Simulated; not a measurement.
Structures of Zn2Pt: which is lowest?

Plane-wave DFT with scalar-relativistic PAW potentials, cutoff 420 eV, Γ-centred meshes chosen by cell and gap, Gaussian smearing with energies taken to zero width. Every cell was relaxed (cell and atoms) in a run of its own, within the symmetry of its start. Functional: PBE.

Relaxed structures (starts from databases or built by putting these elements on another compound's sites):
A. I4/mmm, 3 atoms in the computed cell, a = 3.268 Å, c = 8.270 Å; sites (symmetry × multiplicity) Zn 4mm × 4, Pt 4/mmm × 2; start: built
B. Fm-3m, 3 atoms in the computed cell, a = 5.974 Å; sites (symmetry × multiplicity) Zn -43m × 8, Pt m-3m × 4; start: built
C. P-3m1, 3 atoms in the computed cell, a = 4.263 Å, c = 2.780 Å; sites (symmetry × multiplicity) Zn 3m. × 2, Pt -3m. × 1; start: built

Problem. Rank them by energy. Could pressure change the order?

Solution.
| structure | group | E − E(lowest) (meV/atom) | V (Å³/atom) | gap on mesh (eV) |
| --- | --- | --- | --- | --- |
| C | P-3m1 | 0.0 | 14.58 | 0.00 |
| A | I4/mmm | 6.7 | 14.72 | 0.00 |
| B | Fm-3m | 35 | 17.76 | 0.00 |

C is lowest, 7 meV/atom under A. The lowest is also the densest of these, so pressure wouldn't bring one of the others in at first order. Other structures may lie lower than all of these, and vibrations aren't counted.

Spin-orbit coupling is left out, which matters for the bands of heavy elements.

Cost: 3 timed runs behind this (PBE cell relaxation; inputs of 3 atoms) took 71 s to 3.7 min of wall time each, on one thread of Arm Neoverse V1 or Arm Neoverse V2. Launch command: `dft run input.yaml --threads 1 --pin off --max-ram 2560MiB --backend cpu --events-out ev --progress --plain --runs-dir out`. The hosts were shared with other jobs. The program was a development build.
